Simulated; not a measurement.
AlGaO₃: rattling a relaxed structure

The structure comes from a generated guess, relaxed at this level; another structure or a mixture of phases may lie lower.

The calculation used an electronic-structure code, DFT PBE, scalar-relativistic, plane waves, PAW. Settings: cutoff 420 eV, Γ-centred mesh 6×6×6 on the computed 10-atom cell, Gaussian smearing of 0.02 eV; no spin polarisation.

The cell below (10 atoms, space group R-3 (No. 148)) is relaxed within its symmetry.

```
Al Ga O
1.0
     2.46451    1.42289    4.46665
    -2.46451    1.42289    4.46665
     0.00000   -2.84577    4.46665
Al Ga O
2 2 6
Direct
  0.34885 0.34885 0.34885
  0.65115 0.65115 0.65115
  0.14062 0.14062 0.14062
  0.85938 0.85938 0.85938
  0.26394 0.55237 0.94285
  0.55237 0.94285 0.26394
  0.94285 0.26394 0.55237
  0.73606 0.44763 0.05715
  0.44763 0.05715 0.73606
  0.05715 0.73606 0.44763
```

For the test it was strained at random (σ = 1.5 % a component), the atoms were moved at random (σ = 0.10 Å), and all was relaxed again on a coarse 4×4×4 mesh (in the run’s order of axes) with 0.10 eV smearing, with no symmetry imposed.

Question: Does it come back?

Answer: It returns, within 1 meV/atom of the unmoved cell on that mesh and with the same symmetry when read at 0.1 Å. No instability shows in this cell; modes of other wave vectors, which need another repeat, aren't tested.

Wall time of the runs with 10 atoms in the input, where recorded: PBE single point, 3.4 s; PBE cell relaxation (2 runs), 32 s to 1.9 min each. They ran on one thread of Intel Xeon Platinum 8259CL (Skylake/Cascade Lake). This isn't a like-for-like benchmark. The hosts were shared, so the times are rough. The program was a development build.
